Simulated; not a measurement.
**Calculated with an electronic-structure code: CdCuHgO$_{2}$, settings compared**

The input file (plane waves):

```yaml
crystal:
  lattice:
    - [3.080542, 1.816764, 0.002263]
    - [3.068774, -1.796538, -0.013559]
    - [0.145105, -0.026485, -6.12644]
  atoms:
    - { symbol: Cd, position: [0.990442, 0.998262, 0.005517] }
    - { symbol: Hg, position: [0.484536, 0.496111, 0.502023] }
    - { symbol: O, position: [0.321766, 0.333866, 0.202852] }
    - { symbol: O, position: [0.64375, 0.677005, 0.791467] }
    - { symbol: Cu, position: [0.682559, 0.901994, 0.308542] }
kpoints:
  mp_grid: { grid: [6, 6, 3], shift: [0.5, 0.5, 0.0] }
magnetization:
  spin_polarized: true
scf:
  occupations: { method: gaussian, width: 0.0276 }
hamiltonian:
  pseudopotentials: { kind: paw }
  xc: r2scan
  hubbard:
    projectors: all-electron-ortho-atomic
    sites: [{ species: Cu, l: d, u_eff: 6.15 }]
basis:
  ecutwfc: 500
output:
  forces: true
  stress: true
  eigenvalues: true
  write_density: true
  write_potential: true
  elf: true
  volumetric_format: npy
```

Run with:

```bash
dft run input.yaml --threads 1 --pin off --max-ram 2560MiB --backend cpu --events-out ev --progress --plain --runs-dir out
```

Origin of the cell: a cell with a point defect, so it need not be a known compound.

Output of this run (shortened):

```
Cd: projections on atomic orbitals take those of the free atom [Ar 3d10] 4s2 4p6 4d10 5s2, of charge +0.00 (hamiltonian.pseudopotentials.projection_atoms); the dataset's partial waves leave a […]
Hg: projections on atomic orbitals take those of the free atom [Kr 4d10 4f14] 5s2 5p6 5d10 6s2, of charge +0.00 (hamiltonian.pseudopotentials.projection_atoms); the dataset's partial waves le […]
O: projections on atomic orbitals take those of the free atom [He] 2s2 2p4, of charge +0.00 (hamiltonian.pseudopotentials.projection_atoms); the dataset's partial waves leave at most 1.9e-8 o […]
Cu: projections on atomic orbitals take those of the free atom [Ne] 3s2 3p6 3d10 4s1, of charge +0.00 (hamiltonian.pseudopotentials.projection_atoms); the dataset's partial waves leave at mos […]
Pseudopotentials: kind: paw
Pseudopotential: Cd, paw, valence charge 20, recommended cutoff 500 eV (meta_gga), Cd.paw
Pseudopotential: Hg, paw, valence charge 20, recommended cutoff 500 eV (meta_gga), Hg.paw
Pseudopotential: O, paw, valence charge 6, recommended cutoff 500 eV (meta_gga), O.paw
Pseudopotential: Cu, paw, valence charge 19, recommended cutoff 500 eV (meta_gga), Cu.paw
Functional definition: r2SCAN
  exchange = r2scan_x(k0 = k0, k1 = k1, a1 = a1)
[… 19 lines left out …]
Initial density: superposition of atomic densities (chi_scale 0.1, normalization cell, long waves kept (reshape's long-wave potential 0.24 eV rms))
Functional: x = r2scan, c = r2scan; τ floored in thin density (d = 2e-4 eV/Å³)
SCF iter   1: F=—  HF=-29857.399819 eV  Δρ=3.85e-2  dr2=3.62e0  dr2_τ=2.64e-2  dr2_m=0.00e0  M=0.000 μB ∫|m|=0.000 μB
SCF iter   2: F=—  HF=-29856.964490 eV  Δρ=2.20e-2  dr2=1.20e0  dr2_τ=1.91e-2  dr2_m=0.00e0  M=0.000 μB ∫|m|=0.000 μB  defer=122
SCF iter   3: F=—  HF=-29856.336685 eV  Δρ=2.14e-2  dr2=2.74e-1  dr2_τ=2.04e-2  dr2_m=1.88e-1  M=1.045 μB ∫|m|=1.045 μB  defer=124
SCF iter   4: F=—  HF=-29856.770182 eV  Δρ=1.15e-2  dr2=2.39e-1  dr2_τ=7.05e-3  dr2_m=3.47e-2  M=0.456 μB ∫|m|=0.502 μB  defer=234
SCF iter   5: F=—  HF=-29856.797533 eV  Δρ=8.54e-3  dr2=8.24e-2  dr2_τ=1.23e-3  dr2_m=1.37e-2  M=0.421 μB ∫|m|=0.460 μB  defer=237
[… 8 lines left out …]
SCF iter  14: F=—  HF=-29856.843142 eV  Δρ=1.28e-4  dr2=4.45e-5  dr2_τ=1.21e-6  dr2_m=0.00e0  M=0.000 μB ∫|m|=0.000 μB  defer=113
SCF iter  15: F=—  HF=-29856.843135 eV  Δρ=3.22e-5  dr2=3.28e-6  dr2_τ=8.20e-8  dr2_m=0.00e0  M=0.000 μB ∫|m|=0.000 μB  defer=113
SCF iter  16: F=—  HF=-29856.843135 eV  Δρ=1.67e-5  dr2=6.54e-7  dr2_τ=1.34e-8  dr2_m=0.00e0  M=0.000 μB ∫|m|=0.000 μB  defer=113
SCF iter  17: F=—  HF=-29856.843135 eV  Δρ=8.93e-6  dr2=1.41e-7  dr2_τ=1.59e-9  dr2_m=0.00e0  M=0.000 μB ∫|m|=0.000 μB  defer=113
SCF iter  18: F=-29856.843135 eV  HF=-29856.843135 eV  Δρ=4.05e-6  dr2=3.29e-8  dr2_τ=1.90e-10  dr2_m=0.00e0  M=0.000 μB ∫|m|=0.000 μB
SCF 1 converged in 18 iterations: F = -29856.843135 eV  dr2 = 3.29e-8
SCF converged after 18 iterations
Magnetization: 0.0000 μB (35.5000 up, 35.5000 down)
Absolute magnetization: 0.0000 μB (∫|ρ↑−ρ↓|)
Spin contamination: 0.0000 ħ² per cell (⟨S²⟩ above its minimum at these occupations)
Per-site moments (μB) at R_I (Å): [(0.0, 0.926018), (0.0, 0.859012), (0.0, 0.651024), (0.0, 0.859012), (0.0, 0.651024)]
Free energy (F): -29856.843135 eV
Harris-Foulkes:  -29856.843135 eV  (|F-HF|=2.13e-8)
Internal energy: -29856.842797 eV  (E = F + TS)
E sigma→0 (E₀):  -29856.842966 eV
Entropy (-TS):   -0.000337 eV (-0.067 meV/atom)
Fermi energy:    14.744137 eV
--- Per-component energies (eV) ---
  E_band       = -1256.478433
  E_kinetic    = 1773.181569
  E_local      = -11958.573246  (includes V_loc(G=0)·N_el)
  E_nonlocal   = 618.094779
  E_hartree    = 5380.589733
  E_xc         = -609.150084
  E_vxc        = -873.915141  (∫ρ·V_xc dr)
  E_hubbard    = 0.562141  (on-site DFT+U / exact-exchange correction)
  E_vhub       = -29.035729  (the Hubbard potential's part of the band-sum identity)
  E_paw        = -16087.250542  (= ΣΔE_a)
  E_vpaw       = -1606.874856  (= ΣTr[D̂ρ^β])
  E_aug_tail   = 0.002497  (compensation charges beyond the density's cutoff)
  E_vtau       = 59.445727  (kinetic-family band-sum trace: ∫τ·v_τ [+ j·A + Jᵃ·Aᵃ] dr)
  E_ewald      = -8973.220955
[… 6 lines left out …]
  atom   2  Hg    -0.713827    -1.359140    -6.253710
  atom   3  O     -0.019918    -8.828033     5.784699
  atom   4  O      0.180255     0.009162    -1.490193
  atom   5  Cu    -1.220414     9.683251    -2.244739
  max |Σ_I F_I| component: 3.72e-5 eV/Å
--- Stress (GPa, compression-positive) ---
       29.540661     -12.029216       7.534023
      -12.029216      38.993092      -6.832826
        7.534012      -6.832830      40.250245
  P = ⅓ Tr σ = 36.2613 GPa (362.613 kbar)
Occupation matrices written to <dir>
```

The same input was run again with these changes:

1. `scf.convergence.dr2_threshold` default → 1.0e-11
2. `accuracy` default → medium; `kpoints.mp_grid.grid` [6, 6, 3] → [4, 4, 2]
3. `hamiltonian.xc` r2scan → lda
4. `magnetization` { spin_polarized: true } → default (starts: off); `scf.occupations.method` gaussian → methfessel_paxton; `scf.occupations.width` 0.0276 → 0.15; `basis.ecutrho_ratio` default → 4; typed moments: none

```csv
run,end,SCF iterations,P (GPa),max force component (eV/Å),moment (μB),ΔE(σ→0) (meV/atom)
base,converged,18,36.26,9.683,0.00,0
1,converged,22,36.26,9.683,0.00,0.00
2,converged,14,36.27,9.611,0.37,8.73
3,converged,15,28.43,9.014,0.00,–
4,converged,11,36.27,9.680,–,0.10
```

Energies are compared only where functional, datasets, charge and starting cell are the same.

Not properties of the system: run 2 (too coarse or loose: `kpoints.mp_grid.grid` = [4, 4, 2]).

Caveats of the base run: no moments, though an odd count or open d shells may carry them; no spin-orbit coupling, though heavy elements are present; spin is on but no moment was typed; the given cell is far from equilibrium, with atoms too close or a volume far off; the k mesh is coarse if the cell is a metal.

Run 2: one start, so the magnetic state may not be the lowest.

The base run took 64 s on 1 thread of Intel(R) Xeon(R) Platinum 8488C (Sapphire Rapids), with other jobs on the host, peak memory 0.82 GiB, from the program's own first density.
